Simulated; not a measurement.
Which arrangement of a defect in corundum Al2O3 is lowest?

Calculated with an electronic-structure code (density functional theory, PAW, plane waves); no spin–orbit coupling unless a column names it. Supercell Al49O72, charge +3, a = 9.548 Å, b = 9.548 Å, c = 13.014 Å, α = 90.00°, β = 90.00°, γ = 120.00°, the single k point (¼, ¼, ¼) without its symmetry partners. All starts hold the same atoms, so total energies compare directly. Each was relaxed with PBEsol in a fixed cell; other functionals are single points on PBEsol atoms.

Starts (places in fractions of the cell):
- start 1: Al started at a second open point at (0.502, 0.478, 0.507)
- start 2: an added Al started as a split pair with an O atom at (0.680, 0.514, 0.583)

**Question.** Which start is likely to end lowest, and by about how much?

**Answer.** PBEsol: start 1, by 1.06 eV over the next; HSE06: start 1, by 1.03 eV over the next.

```
  start  PBEsol energy above the lowest (eV)  HSE06 energy above the lowest (eV)  moment (μB; PBEsol, HSE06)    nearest atoms at the end (Å)
start 1                                 0.00                                0.00                 0 (no spin)  O 1.86, O 1.86, O 1.86, O 1.86
start 2                                 1.06                                1.03                 0 (no spin)  O 1.73, O 1.73, O 1.73, O 2.22
```

The functionals agree on the lowest. By HSE06 the Boltzmann weight of the second against the lowest is about 6e-06 at 1000 K, before site counts and vibrations. In start 2 an atom moved over 1.2 Å, so the end is another structure than the start's name says.

Nearest atoms count from the first placed atom, else from the first vacant site. Each end is a point of small forces, not tested as a minimum, and a lower structure may exist that no start reached.

Timing: 4 timed runs behind this (inputs of 121 atoms) took 15 s to 9.7 min of wall time each, on 7 to 8 threads of Arm Neoverse V2, plus one NVIDIA GB200 GPU for 2 of the runs. Of these: PBEsol relaxation, 88 s on 7 threads; HSE06 single point (2 runs), 22 s to 9.7 min each on 7 to 8 threads, plus one NVIDIA GB200 GPU for one of the runs. Each time covers all that its run computed. The hosts were shared, so the times are rough. The program was a development build.
